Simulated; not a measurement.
**Is this AgI structure a true minimum?**

The cell was found from a structure generator's guess, not taken from experiment.

Method: DFT PBE, scalar-relativistic, plane waves, PAW. Cutoff 420 eV; k points 4×4×4 on the computed 16-atom cell (Γ-centred); Gaussian smearing, width 0.02 eV; no spin polarisation.

The cell below (16 atoms, space group Pa-3 (No. 205)) is relaxed within its symmetry.

```
Ag I
1.0
     8.06262    0.00000    0.00000
     0.00000    8.06262    0.00000
     0.00000    0.00000    8.06262
Ag I
8 8
Direct
  0.85454 0.85454 0.85454
  0.64546 0.14546 0.35454
  0.35454 0.64546 0.14546
  0.14546 0.35454 0.64546
  0.35454 0.85454 0.64546
  0.64546 0.35454 0.85454
  0.85454 0.64546 0.35454
  0.14546 0.14546 0.14546
  0.64658 0.64658 0.64658
  0.35342 0.35342 0.35342
  0.14658 0.64658 0.85342
  0.85342 0.14658 0.64658
  0.64658 0.85342 0.14658
  0.85342 0.35342 0.14658
  0.14658 0.85342 0.35342
  0.35342 0.14658 0.85342
```

For the test it was strained at random (σ = 1.5 % a component), the atoms were moved at random (σ = 0.05 Å), and all was relaxed again on a coarse 2×2×2 mesh (in the run’s order of axes) with 0.10 eV smearing, with no symmetry imposed.

Spin–orbit coupling, which can matter for I, is left out.

Question: Does it come back?

Answer: It returns, within 1 meV/atom of the unmoved cell on that mesh and with the same symmetry when read at 0.1 Å (P1 at 0.01 Å, so small strains and shifts remain). No instability shows in this cell; modes of other wave vectors, which need another repeat, aren't tested.

Wall time of the runs with 16 atoms in the input, where recorded: PBE single point, 6.7 s; PBE cell relaxation (2 runs), 54 to 72 s each. They ran on 4 threads of Arm Neoverse V1. Launch command: `dft run input.yaml --threads 4 --pin off --max-ram 8192MiB --backend cpu --events-out ev --progress --plain --runs-dir out`. The times give a sense of scale, and aren't a controlled comparison. The hosts were shared, so the times are rough. The program was a development build.
